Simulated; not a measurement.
# Two states of NbFeO$_{4}$

```yaml
crystal:
  lattice:
    - [4.99507, -0.00822, 0.03281]
    - [-0.00924, 5.52473, -0.05816]
    - [0.02561, -0.04809, 4.65872]
  atoms:
    - { symbol: Fe, position: [0.25055, 0.67210, 0.48543] }
    - { symbol: Fe, position: [0.75775, 0.33757, 0.48298] }
    - { symbol: Nb, position: [0.25839, 0.18201, 0.00859] }
    - { symbol: Nb, position: [0.75195, 0.81904, 0.99691] }
    - { symbol: O, position: [0.91663, 0.10315, 0.76428] }
    - { symbol: O, position: [0.57463, 0.12306, 0.24936] }
    - { symbol: O, position: [0.07932, 0.88330, 0.23859] }
    - { symbol: O, position: [0.42887, 0.88594, 0.75870] }
    - { symbol: O, position: [0.41018, 0.37653, 0.75796] }
    - { symbol: O, position: [0.08613, 0.37330, 0.25816] }
    - { symbol: O, position: [0.57438, 0.61074, 0.26470] }
    - { symbol: O, position: [0.91682, 0.62817, 0.73968] }
```

Level: PBE, with U_eff = 6.01 eV on Fe d (all-electron-ortho-atomic projectors); 420 eV; 4×3×4 (shifted by 0.5, 0.5, 0.5 steps) mesh; fermi-dirac occupations (width 0.1 eV); the program, fixed geometry.

State A: Fe1 up, Fe2 up (collinear spin). State B: Fe1 up, Fe2 down (collinear spin).

Q: Compare the two self-consistent states.

A: State B is lower by 3.5 meV an atom at zero smearing.

```csv
state,free energy (meV/atom),largest moment in a small sphere (μB),net moment (μB/cell),gap on mesh (eV),pressure (GPa),largest force (eV/Å)
A,3.5,3.87,10.00,2.16,15.5,3.88
B,0.0,3.86,0.00,2.45,15.3,3.87
```

Origin: a strained cell with displaced atoms, so it need not be a known compound. Caveats: an odd or shifted mesh can miss the band edges, so this level's true gap may be smaller; atoms or cell far from equilibrium; gaps of Fe, Co and Ni magnets come out low on these datasets.

Time and hardware: of two timed runs behind this (inputs of 12 atoms), the shorter took 37 s of wall time and the longer 40 s, on 2 threads (processor not recorded). Launch command: `dft run input.yaml --threads 2 --pin off --max-ram 5120MiB --backend cpu --events-out ev --progress --plain --runs-dir out`. The program was a development build.
